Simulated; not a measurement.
Below is a relaxed structure of Zn2S. The cell was found from a structure generator's guess, not taken from experiment.

Method: DFT PBE, scalar-relativistic, plane waves, PAW. Cutoff 420 eV, Γ-centred mesh, Gaussian smearing, no spin polarisation.

```yaml
crystal:
  lattice:
    - [3.92552, 0.00000, 0.00000]
    - [-1.96276, 3.39960, 0.00000]
    - [0.00000, 0.00000, 8.98086]
  atoms:
    - { symbol: Zn, position: [0.33333, 0.66667, 0.87445] }
    - { symbol: Zn, position: [0.66667, 0.33333, 0.21802] }
    - { symbol: Zn, position: [0.66667, 0.33333, 0.51014] }
    - { symbol: Zn, position: [0.00000, 0.00000, 0.32621] }
    - { symbol: S, position: [0.33333, 0.66667, 0.61084] }
    - { symbol: S, position: [0.66667, 0.33333, 0.96034] }
```

Formation energies are uncorrected and refer to the elements' standard structures at the same level.

(1) What space group does it have?

(2) How far does it lie from the elements in energy?

(3) Is it a metal?

Answers

(1) P3m1 (No. 156). Conventional cell: a = 3.926 Å, c = 8.981 Å. Around Zn on its first site lie 4 S at 2.37–2.39 Å and 12 Zn at 3.83–3.98 Å; Zn on its second site is surrounded by 1 S at 2.31 Å, 3 Zn at 2.47 Å and 1 Zn at 2.62 Å; Zn on its third site has 3 S at 2.44 Å, 1 Zn at 2.62 Å and 3 Zn at 2.80 Å; S on its first site is surrounded by 4 Zn at 2.37–2.44 Å; 2 more sites not described.

(2) −0.33 eV/atom. Whether it is stable depends on the other phases of the system, which aren't compared here.

(3) Yes, bands cross the Fermi level on the 12×12×4 mesh.

The last run used a 12×12×4 mesh (in the run's order of axes) for its 6-atom cell and Gaussian smearing of 0.10 eV. The end has Cm (No. 8) at a tolerance of 0.01 Å; the cell shown is made exact in the group found at 0.05 Å. The reference form of S is held partly by dispersion forces, which this level lacks. This cell was reached by moving the atoms of another relaxed cell at random and relaxing again, last within the group found; it had no such test of its own.

Wall times with 6 atoms in the input, where recorded: PBE single point, 9.4 s; PBE cell relaxation (2 runs), 3.3 to 3.8 min each. They ran on one thread of Intel Xeon 6975P-C (Granite Rapids). Launch command: `dft run input.yaml --threads 1 --pin off --max-ram 2560MiB --backend cpu --events-out ev --progress --plain --runs-dir out`. Each time covers all that its run computed. The hosts were shared, and the program was a development build.
